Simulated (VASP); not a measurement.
# Ga2AsP (Cm) in VASP: a series of runs

Aim: see how the results for Ga2AsP move with the level of theory and the settings. Levels: PBEsol, LDA. Tasks: band structure.

All numbers are computed with VASP 6.6.1; they aren't measurements. Logs are shortened: lines on timing, memory, paths and dates and some standing lists are left out, and cuts for length are marked.

## (1) The structure

It takes space group Cm (No. 8, monoclinic). The conventional cell has a = 13.135 Å, b = 3.960 Å, c = 6.860 Å, α = 90.00°, β = 100.02°, γ = 90.00°. Around Ga (site symmetry m) lie 2 P at 2.43 Å and 2 As at 2.43 Å. Around Ga (site symmetry m) lie 3 P at 2.43 Å and 1 As at 2.43 Å. Ga (site symmetry m) has 2 P at 2.43 Å and 2 As at 2.43 Å as nearest neighbours. Ga (site symmetry m) is surrounded by 1 P at 2.43 Å and 3 As at 2.43 Å. P (site symmetry m) has 4 Ga at 2.43 Å as nearest neighbours. P (site symmetry m) has 4 Ga at 2.43 Å as nearest neighbours. As (site symmetry m) has 4 Ga at 2.43 Å as nearest neighbours. As (site symmetry m) has 4 Ga at 2.43 Å as nearest neighbours.

The cell comes from a database or a generator and needn't be the stable form of this composition.

## (2) Band structure, PBEsol

File POSCAR:

```
Ga2AsP
1.0
   -2.8004517700     -5.6009035400      2.8004517700
    2.8004517700      2.8004517700      5.6009035400
   -5.6009035400      5.6009035400      0.0000000000
Ga P As
8 4 4
Direct
    0.0000000000      0.0000000000      0.0000000000
    0.0000000000      0.0000000000      0.5000000000
    0.5000000000      0.2500000000      0.3750000000
    0.0000000000      0.5000000000      0.2500000000
    0.5000000000      0.7500000000      0.1250000000
    0.5000000000      0.2500000000      0.8750000000
    0.0000000000      0.5000000000      0.7500000000
    0.5000000000      0.7500000000      0.6250000000
    0.1250000000      0.1875000000      0.2812500000
    0.6250000000      0.4375000000      0.1562500000
    0.1250000000      0.1875000000      0.7812500000
    0.6250000000      0.4375000000      0.6562500000
    0.1250000000      0.6875000000      0.0312500000
    0.1250000000      0.6875000000      0.5312500000
    0.6250000000      0.9375000000      0.4062500000
    0.6250000000      0.9375000000      0.9062500000
```

File INCAR.step1:

```
SYSTEM = Ga2AsP
PREC = Accurate
ENCUT = 520
EDIFF = 1E-7
ISMEAR = 0
SIGMA = 0.02
LREAL = .FALSE.
LASPH = .TRUE.
NELM = 100
ALGO = Normal
ISIF = 2
LWAVE = .FALSE.
LCHARG = .TRUE.
GGA = PS
NBANDS = 86
KPAR = 8
```

File KPOINTS.step1:

```
regular mesh
0
G
  4 4 4
  0 0 0
```

File INCAR.step2:

```
SYSTEM = Ga2AsP
PREC = Accurate
ENCUT = 520
EDIFF = 1E-7
ISMEAR = 0
SIGMA = 0.05
LREAL = .FALSE.
LASPH = .TRUE.
NELM = 100
ALGO = Normal
ISIF = 2
LWAVE = .FALSE.
LCHARG = .FALSE.
GGA = PS
NBANDS = 86
ICHARG = 11
KPAR = 8
```

File KPOINTS.step2:

```
path XGY,LGZ,NGM,RG
15
line-mode
reciprocal
 0.0000000000  0.0000000000 -0.5000000000  X
 0.0000000000  0.0000000000  0.0000000000  G

 0.0000000000  0.0000000000  0.0000000000  G
 0.0000000000  0.5000000000  0.0000000000  Y

 0.0000000000  0.5000000000 -0.5000000000  L
 0.0000000000  0.0000000000  0.0000000000  G

 0.0000000000  0.0000000000  0.0000000000  G
 0.5000000000 -0.5000000000  0.0000000000  Z

 0.5000000000 -0.5000000000 -0.5000000000  N
 0.0000000000  0.0000000000  0.0000000000  G

 0.0000000000  0.0000000000  0.0000000000  G
 0.5000000000  0.0000000000  0.0000000000  M

 0.5000000000  0.0000000000 -0.5000000000  R
 0.0000000000  0.0000000000  0.0000000000  G
```

Potentials or basis: VASP PAW PBE potentials, release 64 (Ga_d, P, As).

Launch:

```sh
> cat potpaw_PBE.64/Ga_d/POTCAR potpaw_PBE.64/P/POTCAR potpaw_PBE.64/As/POTCAR > POTCAR
> cp INCAR.step1 INCAR
> cp KPOINTS.step1 KPOINTS
> mpirun -np 8 vasp_std > vasp.out
> cp INCAR.step2 INCAR
> cp KPOINTS.step2 KPOINTS
> mpirun -np 8 vasp_std > vasp.out
```

OUTCAR:

```text
SYSTEM = Ga2AsP
   PREC = Accurate
   ENCUT = 520
   EDIFF = 1E-7
   ISMEAR = 0
   LREAL = .FALSE.
   LASPH = .TRUE.
   NELM = 100
   ISIF = 2
   GGA = PS
   ICHARG = 11

 ion  position               nearest neighbor table
   1  0.000  0.000  0.000-   9 2.43  11 2.43  13 2.43  16 2.43
   2  0.000  0.000  0.500-   9 2.43  11 2.43  14 2.43  15 2.43
   3  0.500  0.250  0.375-   9 2.43  10 2.43  12 2.43  15 2.43
   4  0.000  0.500  0.250-   9 2.43  10 2.43  13 2.43  14 2.43
   5  0.500  0.750  0.125-  10 2.43  13 2.43  15 2.43  16 2.43
   6  0.500  0.250  0.875-  10 2.43  11 2.43  12 2.43  16 2.43
[... 8 lines left out ...]
  15  0.625  0.938  0.406-   2 2.43   3 2.43   5 2.43   8 2.43
  16  0.625  0.938  0.906-   1 2.43   5 2.43   6 2.43   8 2.43

  LATTYP: Found a triclinic cell.
 ALAT       =     7.9208737478
 B/A-ratio  =     2.1794494718
 C/A-ratio  =     2.5000000000
 COS(alpha) =     0.0229415734
 COS(beta)  =     0.6000000000
 COS(gamma) =     0.8029550685

  Lattice vectors:

 A1 = (   5.6009035400,  -5.6009035400,   0.0000000000)
 A2 = (  16.8027106200,  -2.8004517700,   2.8004517700)
 A3 = (  -2.8004517700, -19.6031623900,   0.0000000000)

Analysis of symmetry for initial positions (statically):
=====================================================================
 Subroutine PRICEL returns following result:

  LATTYP: Found a base centered monoclinic cell.
 ALAT       =    13.1352831166
 B/A-ratio  =     0.3015113446
 C/A-ratio  =     0.5222329679
 COS(beta)  =    -0.1740776560

  Lattice vectors:

 A1 = (  -5.6009035400,  -2.8004517700,   2.8004517700)
 A2 = (  -2.8004517700,  -5.6009035400,   2.8004517700)
 A3 = (   2.8004517700,   2.8004517700,   5.6009035400)

   2 primitive cells build up your supercell.

 Routine SETGRP: Setting up the symmetry group for a
 triclinic supercell.

 Subroutine GETGRP returns: Found  1 space group operations
 (whereof  1 operations were pure point group operations)
 out of a pool of  2 trial point group operations.

The static configuration has the point symmetry C_1 .

Analysis of symmetry for dynamics (positions and initial velocities):
=====================================================================
 Subroutine PRICEL returns following result:

  LATTYP: Found a base centered monoclinic cell.
 ALAT       =    13.1352831166
 B/A-ratio  =     0.3015113446
 C/A-ratio  =     0.5222329679
 COS(beta)  =    -0.1740776560

  Lattice vectors:

 A1 = (  -5.6009035400,  -2.8004517700,   2.8004517700)
 A2 = (  -2.8004517700,  -5.6009035400,   2.8004517700)
 A3 = (   2.8004517700,   2.8004517700,   5.6009035400)

   2 primitive cells build up your supercell.

 Routine SETGRP: Setting up the symmetry group for a
 triclinic supercell.

 Subroutine GETGRP returns: Found  1 space group operations
 (whereof  1 operations were pure point group operations)
 out of a pool of  2 trial point group operations.

The dynamic configuration has the point symmetry C_1 .

 Subroutine INISYM returns: Found  1 space group operations
 (whereof  1 operations are pure point group operations),
 and found     2 'primitive' translations

----------------------------------------------------------------------------------------

                                     Primitive cell

  volume of cell :     175.7010

  direct lattice vectors                    reciprocal lattice vectors
    -5.600903540 -2.800451770  2.800451770    -0.223178277  0.133906966  0.044635655
    -2.800451770 -5.600903540  2.800451770     0.133906966 -0.223178277  0.044635655
     2.800451770  2.800451770  5.600903540     0.044635655  0.044635655  0.133906966

  length of vectors
     6.859677886  6.859677886  6.859677886     0.264068098  0.264068098  0.148039721

  position of ions in fractional coordinates (direct lattice)
     0.000000000  0.000000000  0.000000000
     0.750000000  0.750000000  0.250000000
     0.500000000  0.500000000  0.500000000
     0.250000000  0.250000000  0.750000000
     0.562500000  0.562500000  0.187500000
     0.312500000  0.312500000  0.437500000
     0.062500000  0.062500000  0.687500000
     0.812500000  0.812500000  0.937500000

  ion indices of the primitive-cell ions
   primitive index   ion index
                 1           1
                 2           6
                 3           4
                 4           5
                 5          11
                 6          10
                 7          13
                 8          16

----------------------------------------------------------------------------------------

 KPOINTS: path XGY,LGZ,NGM,RG

Interpolating k-points between supplied coordinates.

 Line segments in fractional coordinates (reciprocal lattice):
    0.000000  0.000000 -0.500000  ...  0.000000  0.000000  0.000000
    0.000000  0.000000  0.000000  ...  0.000000  0.500000  0.000000
    0.000000  0.500000 -0.500000  ...  0.000000  0.000000  0.000000
[... 42 lines left out ...]
   NFREE  =      0    steps in history (QN), initial steepest desc. (CG)
   ISIF   =      2    stress and relaxation
   ISYM   =      2    0-nonsym 1-usesym 2-fastsym
   POTIM  = 0.5000    time-step for ionic-motion
   TEBEG  =    0.0;   TEEND  =   0.0 temperature during run
   PSTRESS=    0.0 pullay stress
   NELECT =     144.0000    total number of electrons
   NUPDOWN=      -1.0000    fix difference up-down
   EMIN   =  10.00;   EMAX   =-10.00  energy-range for DOS
   EFERMI =   0.00;   METHOD = LEGACY
   ISMEAR =     0;   SIGMA  =   0.05  broadening in eV -4-tet -1-fermi 0-gaus
   EFERMI_NEDOS =   21; number of points for ismear=-14 and -15
   IALGO  =     38    algorithm
   IMIX   =      4    mixing-type and parameters
     AMIX     =   0.40;   BMIX     =  1.00
     AMIX_MAG =   1.60;   BMIX_MAG =  1.00
  volume/ion in A,a.u.               =      21.96       148.21
  Fermi-wavevector in a.u.,A,eV,Ry     =   1.215983  2.297875 20.117780  1.478615
  Thomas-Fermi vector in A             =   2.351352
   LORBIT       =      0    0 simple, 1 ext, 2 COOP (PROOUT), +10 PAW based schemes
   GGA     = PS    functional components
   LHFCALC =     F    Hartree Fock is set to
   AEXX    =    0.0000 exact exchange contribution
   IVDW    =     0    specifies the selected vdW correction
   LEPSILON=     F    determine dielectric tensor
   LRPA    =     F    only Hartree local field effects (RPA)
 non-spin polarized calculation
 Gauss-broadening in eV      SIGMA  =   0.05
  energy-cutoff  :      520.00
  volume of cell :      351.40
 maximum number of plane-waves:      9502
 NGX is ok and might be reduce to    54

 number of electron     144.0000048 magnetization

 Free energy of the ion-electron system (eV)
  ---------------------------------------------------
  ext. energy  EPLUGINS =         0.00000000
  ---------------------------------------------------
  free energy    TOTEN  =       -74.29162559 eV

  energy without entropy =      -74.29162559  energy(sigma->0) =      -74.29162559

 E-fermi :   4.1450     XC(G=0):  -9.7786

 val. band max:        3.9199291506   @ k =   0.0000   0.0000   0.0000
 cond. band min:       4.8025826724   @ k =   0.0000   0.0000   0.0000
 fundamental gap:      0.8826535217
 Fermi energy:         4.1450006518

 k-point     1 :       0.0000    0.0000   -0.5000
  band No.  band energies     occupation
      1     -10.8328      2.00000
      2     -10.8328      2.00000
      3     -10.8062      2.00000
      4     -10.8062      2.00000
      5     -10.7538      2.00000
      6     -10.7537      2.00000
[... 76 lines left out ...]
     83       8.0986      0.00000
     84       8.0990      0.00000

 k-point     2 :       0.0000    0.0000   -0.4643
  band No.  band energies     occupation
      1     -10.8334      2.00000
      2     -10.8323      2.00000
      3     -10.8078      2.00000
      4     -10.8046      2.00000
      5     -10.7541      2.00000
      6     -10.7535      2.00000
[... 1903 lines left out ...]
     83       7.9157      0.00000
     84       7.9600      0.00000

 k-point    24 :       0.0000    0.2857    0.0000
  band No.  band energies     occupation
      1     -10.8427      2.00000
      2     -10.8281      2.00000
      3     -10.8249      2.00000
      4     -10.7890      2.00000
      5     -10.7630      2.00000
      6     -10.7519      2.00000
[... 76 lines left out ...]
     83       7.8843      0.00000
     84       7.9889      0.00000

 [... further k-points ...]

 [bands above 84 left out]

------------------------ aborting loop because EDIFF is reached ----------------------------------------

  FORCE on cell =-STRESS in cart. coord.  units (eV):
  Direction    XX          YY          ZZ          XY          YZ          ZX
  --------------------------------------------------------------------------------------
  -------------------------------------------------------------------------------------
  Total       -0.8044766     -5.2143464     -6.7729333     -6.8380933     -0.8192886      1.7793637
  in kB       -3.6679190    -23.7742149    -30.8804133    -31.1775028     -3.7354524      8.1128051
  external PRESSURE =     -19.4408490 kB  Pullay stress =       0.0000000 kB

 VOLUME and BASIS-vectors are now :
 -----------------------------------------------------------------------------
  energy-cutoff  :      520.00
  volume of cell :      351.40
      direct lattice vectors                 reciprocal lattice vectors
    -2.800451770 -5.600903540  2.800451770    -0.089271311 -0.089271311  0.089271311
     2.800451770  2.800451770  5.600903540     0.044635655  0.044635655  0.133906966
    -5.600903540  5.600903540  0.000000000    -0.111589138  0.066953483  0.022317828

 POSITION                                       TOTAL-FORCE (eV/Angst)
 -----------------------------------------------------------------------------------
      0.00000      0.00000      0.00000         0.008962      0.110738      0.565458
     -2.80045      2.80045      0.00000         0.008962      0.110738      0.565458
     -2.80045      0.00000      2.80045         0.373610      0.472080      0.205257
      0.00000      2.80045      2.80045         0.003714      0.103213     -0.876050
     -0.00000     -0.00000      5.60090        -0.361451     -0.258103     -0.517149
     -5.60090      2.80045      2.80045         0.373610      0.472080      0.205257
[... 8 lines left out ...]
     -1.40023      1.40023      7.00113        -0.004589     -0.113373      0.168613
     -4.20068      4.20068      7.00113        -0.004589     -0.113373      0.168613
 -----------------------------------------------------------------------------------
    total drift:                               -0.018825      0.001191      0.079423

  FREE ENERGIE OF THE ION-ELECTRON SYSTEM (eV)
  ---------------------------------------------------
  free  energy   TOTEN  =       -74.2916255921 eV

  energy  without entropy=      -74.2916255921  energy(sigma->0) =      -74.29162559
```

It took 8.2 min on 8 MPI ranks of Intel Xeon 6975P-C (Granite Rapids), shared host; peak memory 2 GiB.

What came out:

| Item | Value |
| --- | --- |
| Band gap on the k mesh | 0.88 eV |
| Band gap along the path | 0.88 eV |

Levels at the corners of the path, in eV from the valence-band top:
| point | band 68 | band 69 | band 70 | band 71 | band 72 | band 73 | band 74 | band 75 | band 76 | band 77 |
| --- | --- | --- | --- | --- | --- | --- | --- | --- | --- | --- |
| X | -1.84 | -1.24 | -1.24 | -0.53 | -0.53 | 2.54 | 2.54 | 2.71 | 2.71 | 3.12 |
| Γ | -1.10 | -1.10 | -0.01 | -0.01 | 0.00 | 0.88 | 1.18 | 2.24 | 2.25 | 3.00 |
| Γ | -1.10 | -1.10 | -0.01 | -0.01 | 0.00 | 0.88 | 1.18 | 2.24 | 2.25 | 3.00 |
| Y | -1.16 | -1.10 | -1.10 | -1.08 | -1.06 | 1.18 | 1.49 | 1.66 | 2.24 | 2.24 |
| L | -1.75 | -0.96 | -0.96 | -0.85 | -0.85 | 2.28 | 2.28 | 2.83 | 2.83 | 2.96 |
| Γ | -1.10 | -1.10 | -0.01 | -0.01 | 0.00 | 0.88 | 1.18 | 2.24 | 2.25 | 3.00 |
| Γ | -1.10 | -1.10 | -0.01 | -0.01 | 0.00 | 0.88 | 1.18 | 2.24 | 2.25 | 3.00 |
| Z | -1.96 | -1.10 | -1.10 | -0.76 | -0.63 | 1.18 | 1.49 | 1.66 | 2.10 | 2.17 |
| N | -1.98 | -1.69 | -1.69 | -1.48 | -1.48 | 2.23 | 2.23 | 2.50 | 2.50 | 2.64 |
| Γ | -1.10 | -1.10 | -0.01 | -0.01 | 0.00 | 0.88 | 1.18 | 2.24 | 2.25 | 3.00 |
| Γ | -1.10 | -1.10 | -0.01 | -0.01 | 0.00 | 0.88 | 1.18 | 2.24 | 2.25 | 3.00 |
| M | -1.11 | -0.66 | -0.65 | -0.65 | -0.64 | 1.18 | 1.49 | 1.63 | 1.64 | 1.68 |
| R | -1.78 | -1.48 | -1.48 | -1.11 | -1.11 | 2.28 | 2.28 | 2.73 | 2.73 | 2.77 |
| Γ | -1.10 | -1.10 | -0.01 | -0.01 | 0.00 | 0.88 | 1.18 | 2.24 | 2.25 | 3.00 |

Caveat: the log is that of the step along the path at fixed density, whose energy, stress, charges and moments have no meaning; the PAW data sets were made with another functional, which shifts forces and pressure a little.

## (3) Band structure, LDA

This run uses another cell than the first one, of 20.75 Å³/atom, 0.945 times its volume.

File INCAR:

```
SYSTEM = Ga2AsP
ALGO = Normal
EDIFF = 1E-6
ENCUT = 300
GGA = CA
ISIF = 2
ISMEAR = 0
KPAR = 2
LASPH = .TRUE.
LCHARG = .FALSE.
LREAL = .FALSE.
LWAVE = .FALSE.
NELM = 100
PREC = Accurate
SIGMA = 0.02
```

File KPOINTS:

```
k-points
0
G
  2 2 2
  0 0 0
```

File POSCAR:

```
Ga2AsP                                  
1.0
   -2.7366486613     -5.4983125213      2.7348021681
    2.7431391372      2.7444485608      5.4666961746
   -5.5314205017      5.5286940489      0.0026755748
  Ga              P               As            
     8     4     4
Direct
     0.0082999670613588    0.0086892566739235    0.0020872611400288
     0.0082999670613588    0.0086892566739235    0.5020872611400289
     0.4947712847124487    0.2569584181881051    0.3738624039829478
     0.9915441863082242    0.4919033531114400    0.2481060488882195
     0.5051875112565463    0.7431793309911706    0.1263725522917480
     0.4947712847124487    0.2569584181881051    0.8738624039829478
     0.9915441863082242    0.4919033531114400    0.7481060488882192
     0.5051875112565463    0.7431793309911706    0.6263725522917480
     0.1263183669119111    0.1901061352754825    0.2813484780565812
     0.6226682217423359    0.4336498276319762    0.1555643090505784
     0.1263183669119111    0.1901061352754825    0.7813484780565810
     0.6226682217423359    0.4336498276319762    0.6555643090505786
     0.1238552998408052    0.6848872257463736    0.0309499341308995
     0.1238552998408052    0.6848872257463736    0.5309499341308996
     0.6273551621663696    0.9406264523815284    0.4067090124589967
     0.6273551621663696    0.9406264523815284    0.9067090124589973
```

File KPOINTS_OPT:

```
path XGY,LGZ,NGM,RG
10
line-mode
reciprocal
 0.0000000000  0.0000000000 -0.5000000000  X
 0.0000000000  0.0000000000  0.0000000000  G

 0.0000000000  0.0000000000  0.0000000000  G
 0.0000000000  0.5000000000  0.0000000000  Y

 0.0000000000  0.5000000000 -0.5000000000  L
 0.0000000000  0.0000000000  0.0000000000  G

 0.0000000000  0.0000000000  0.0000000000  G
 0.5000000000 -0.5000000000  0.0000000000  Z

 0.5000000000 -0.5000000000 -0.5000000000  N
 0.0000000000  0.0000000000  0.0000000000  G

 0.0000000000  0.0000000000  0.0000000000  G
 0.5000000000  0.0000000000  0.0000000000  M

 0.5000000000  0.0000000000 -0.5000000000  R
 0.0000000000  0.0000000000  0.0000000000  G
```

Potentials or basis: VASP PAW LDA potentials, release 64 (Ga_d, P, As).

Launch:

```sh
> cat potpaw_LDA.64/Ga_d/POTCAR potpaw_LDA.64/P/POTCAR potpaw_LDA.64/As/POTCAR > POTCAR
> mpirun -np 8 vasp_std > vasp.out
```

It took 69 s on 8 MPI ranks of Intel Xeon Platinum 8559C (Emerald Rapids), shared host; peak memory 0.2 GiB.

The run converged. Its results:

```yaml
Free_energy: -79.8913 eV
Largest_force: 0.005 eV/Å
Band_gap_on_the_k_mesh: 1.18 eV
Band_gap_along_the_path: 1.18 eV
```

Forces in eV/Å, atoms in the order of the input:
```
Ga   0.001  0.000  0.003
Ga   0.001  0.000  0.003
Ga   0.001  0.002  0.001
Ga   0.000  0.001 -0.001
Ga   0.000 -0.001 -0.001
Ga   0.001  0.002  0.001
Ga   0.000  0.001 -0.001
Ga   0.000 -0.001 -0.001
P   -0.001 -0.002  0.001
P   -0.003 -0.003 -0.003
P   -0.001 -0.002  0.001
P   -0.003 -0.003 -0.003
As   0.002  0.002 -0.001
As   0.002  0.002 -0.001
As   0.002  0.001  0.002
As   0.002  0.001  0.002
```

Levels at the corners of the path, in eV from the valence-band top:
```
point  band 70  band 71  band 72  band 73  band 74  band 75
    X    -1.36    -0.59    -0.59     2.63     2.63     2.78
    Γ    -0.03    -0.02     0.00     1.18     1.19     2.06
    Γ    -0.03    -0.02     0.00     1.18     1.19     2.06
    Y    -1.15    -1.11    -1.06     1.27     1.31     1.58
    L    -1.07    -0.89    -0.89     2.38     2.38     2.78
    Γ    -0.03    -0.02     0.00     1.18     1.19     2.06
    Γ    -0.03    -0.02     0.00     1.18     1.19     2.06
    Z    -1.16    -1.00    -0.58     1.25     1.31     1.59
    N    -1.83    -1.56    -1.56     2.14     2.14     2.45
    Γ    -0.03    -0.02     0.00     1.18     1.19     2.06
    Γ    -0.03    -0.02     0.00     1.18     1.19     2.06
    M    -0.71    -0.70    -0.63     1.19     1.26     1.43
    R    -1.60    -1.21    -1.21     2.19     2.19     2.75
    Γ    -0.03    -0.02     0.00     1.18     1.19     2.06
```

Caveat: the k mesh is coarse (spacing up to 0.50 Å⁻¹), so the values aren't converged; the cutoff is under 1.25 times the usual one of these potentials, so pressure, stress and relaxed cells hold a basis-set (Pulay) error.
